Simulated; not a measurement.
An input:

```yaml
crystal:
  lattice:
    - [3.5993533109, 0.0, 0.0]
    - [-1.7996766555, 3.1171314044, 0.0]
    - [0.0, 0.0, 11.8516732608]
  atoms:
    - { symbol: Sn, position: [0.0, 0.0, 1.0] }
    - { symbol: Sn, position: [0.0, 0.0, 0.5] }
    - { symbol: Sn, position: [0.3333333333, 0.6666666667, 0.25] }
    - { symbol: Sn, position: [0.6666666667, 0.3333333333, 0.75] }
hamiltonian:
  xc: blyp
  pseudopotentials:
    kind: paw
    paw:
      Sn: "pseudopotentials/Sn.paw"
basis:
  ecutwfc: 420
  fft_grid_basis: typed
kpoints:
  mp_grid: { grid: [12, 12, 3], shift: [0, 0, 0] }
magnetization:
  spin_polarized: false
scf:
  occupations: { method: fermi_dirac, width: 0.1 }
  lower_state_search: "off"
output:
  stress: true
```

Output

```
Engine: dft, x86_64-unknown-linux-gnu
Pseudopotentials: kind: paw
Pseudopotential: Sn, paw, valence charge 14, recommended cutoff 420 eV (normal) 
Functional definition: BLYP
  parameter beta = 0.0042
  parameter a = 0.04918
  parameter b = 0.132
  parameter c = 0.2533
  parameter d = 0.349
  exchange = b88_x(beta = beta)
  correlation = lyp_c(a = a, b = b, c = c, d = d)
Crystal: 4 atoms, lattice volume = 132.972 Å³
Basis set: ecut = 420 eV, 2571 PW (Γ), exchange–correlation on 50×50×160 points (8 copies of the dense FFT grid, shifted against one another)
Bands: 32, of which v1, the nominal top of the filled ones, is band 28 counted from 1 (27 counted from 0)
Symmetry: 24 space group operations
Space group: P63/mmc (ITA 194), of the structure as read, at distance tolerance 5.1e-5 Å
k-points: 38 of 432
Non-local potential: Sn, projectors of the file, l = 0: 2, l = 1: 2, l = 2: 2, l = 3: 2
PAW form: soft (Blöchl's): semilocal exchange-correlation on the pseudo side does not see the compensation charge
PAW frozen core: Sn, regenerated for the run's functional, and the local potential with it (the file was generated under x = pbe(κ = 0.804, μ = 0.2195149727645171), c = pbe(β = 0.06672455060314922))
PAW one-centre angular grid: Sn, 590 points (default); XC on 64 Gauss nodes
Initial density: superposition of atomic densities (neutral atoms: chi_scale 0, normalization atom), corrected by the library's trained network
Initial wavefunctions: pseudopotential atomic-orbital guess
Functional: x = b88, c = lyp
SCF iter   1: F=—  HF=-24161.541348 eV  |F-HF|=—  |Δ(HF+E_count)|=         —  Δρ=6.25e-3  dr2=4.62e-2  ethr=1.77e-3  ⟨swp⟩=7.7  Hψ=10843  notcnv=0
automatic band count: the SCF goes on with 36 bands, as 32 were too few: the levels above may hold too much charge
SCF iter   2: F=—  HF=-24161.535270 eV  |F-HF|=—  |Δ(HF+E_count)|=   6.08e-3  Δρ=4.19e-3  dr2=2.20e-2  ethr=8.25e-5  ⟨swp⟩=1.1  Hψ=1674  notcnv=0
SCF iter   3: F=—  HF=-24161.533581 eV  |F-HF|=—  |Δ(HF+E_count)|=   1.69e-3  Δρ=1.33e-3  dr2=1.84e-3  ethr=3.92e-5  ⟨swp⟩=2.0  Hψ=2404  notcnv=0
SCF iter   4: F=—  HF=-24161.533083 eV  |F-HF|=—  |Δ(HF+E_count)|=   4.98e-4  Δρ=5.45e-4  dr2=4.39e-4  ethr=3.29e-6  ⟨swp⟩=3.0  Hψ=2392  notcnv=0
SCF iter   5: F=—  HF=-24161.533145 eV  |F-HF|=—  |Δ(HF+E_count)|=   6.23e-5  Δρ=1.85e-4  dr2=3.03e-5  ethr=7.84e-7  ⟨swp⟩=2.0  Hψ=2406  notcnv=0
SCF iter   6: F=—  HF=-24161.533139 eV  |F-HF|=—  |Δ(HF+E_count)|=   5.86e-6  Δρ=3.28e-5  dr2=1.89e-6  ethr=5.41e-8  ⟨swp⟩=2.0  Hψ=2400  notcnv=0
SCF iter   7: F=-24161.533141 eV  HF=-24161.533141 eV  |F-HF|=2.52e-8  |Δ(HF+E_count)|=   2.23e-6  Δρ=3.80e-6  dr2=2.48e-8  ethr=1.79e-10  ⟨swp⟩=3.5  Hψ=5518  notcnv=0
SCF 1 converged in 7 iterations: F = -24161.533141 eV  dr2 = 2.48e-8
SCF converged after 7 iterations
Free energy (F): -24161.533141 eV
Harris-Foulkes:  -24161.533141 eV  (|F-HF|=2.52e-8)
Internal energy: -24161.446029 eV  (E = F + TS)
E sigma→0 (E₀):  -24161.489585 eV
Entropy (-TS):   -0.087113 eV (-21.778 meV/atom)
Fermi energy:    8.616690 eV
--- Per-component energies (eV) ---
  E_band       = -444.634783
  E_kinetic    = 740.147999
  E_local      = -3852.704188  (includes V_loc(G=0)·N_el)
  E_nonlocal   = -134.274033
  E_hartree    = 2283.786950
  E_xc         = -1519.313467
  E_vxc        = -374.565453  (∫ρ·V_xc dr)
  E_paw        = -16608.297022  (= ΣΔE_a)
  E_vpaw       = -1390.809506  (= ΣTr[D̂ρ^β])
  E_aug_tail   = -0.000002  (compensation charges beyond the density's cutoff)
  E_ewald      = -5070.287159
  E_core_change = -0.505108  (= ΣΔE_core)
  E_smearing   = -0.087113  (= −TS)
  E_closure    = -0.000000  (closes the sum)
  Σ components = -24161.533141   (vs F -24161.533141, Δ=0.00e0)
--- Stress (GPa, compression-positive) ---
       -2.142786       0.000000       0.000000
        0.000000      -2.142786       0.000000
        0.000000       0.000000      -2.220818
  P = ⅓ Tr σ = -2.1688 GPa (-21.688 kbar)
```

Command:

```sh
dft run input.yaml --threads 2 --pin off --max-ram 5120MiB --backend cpu --events-out ev --progress --plain --runs-dir out
```

On 2 threads of Intel(R) Xeon(R) 6975P-C (Granite Rapids) (shared host) this took about 3 s of wall time and 5.8 s of CPU time.
